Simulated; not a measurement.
Two states of KVF$_{3}$

```
CELL_PARAMETERS angstrom
0.00000 4.21133 4.21133
4.21133 0.00000 4.21133
4.21133 4.21133 0.00000
ATOMIC_POSITIONS crystal
V 0.00000 0.00000 0.00000
V 0.50000 0.50000 0.50000
F 0.75000 0.25000 0.25000
F 0.25000 0.75000 0.75000
F 0.25000 0.75000 0.25000
F 0.75000 0.25000 0.75000
F 0.25000 0.25000 0.75000
F 0.75000 0.75000 0.25000
K 0.25000 0.25000 0.25000
K 0.75000 0.75000 0.75000
```

Level: PBE, with U_eff = 5.35 eV on V d (all-electron-ortho-atomic projectors); 420 eV; 4×4×4 Γ-centred mesh; fermi-dirac occupations (width 0.0108 eV); the program, fixed geometry.

State A: V1 up, V2 down (collinear spin). State B: V1 up, V2 up (collinear spin).

Q: Which state is lower, and how do they differ?

A: State A is lower by 3.6 meV an atom at zero smearing.

| state | free energy (meV/atom) | largest moment in a small sphere (μB) | net moment (μB/cell) | gap on mesh (eV) | pressure (GPa) | largest force (eV/Å) |
| --- | --- | --- | --- | --- | --- | --- |
| A | 0.0 | 2.29 | 0.00 | 4.06 | 1.4 | 0.00 |
| B | 3.6 | 2.29 | 6.00 | 3.34 | 1.5 | 0.00 |

Origin: a known structure type with other elements, at an estimated volume, so it need not be a known compound.

Of two timed runs behind this (inputs of 10 atoms), the shorter needed 23 s of wall time and the longer 27 s, on 2 threads (processor not recorded). The program was a development build.
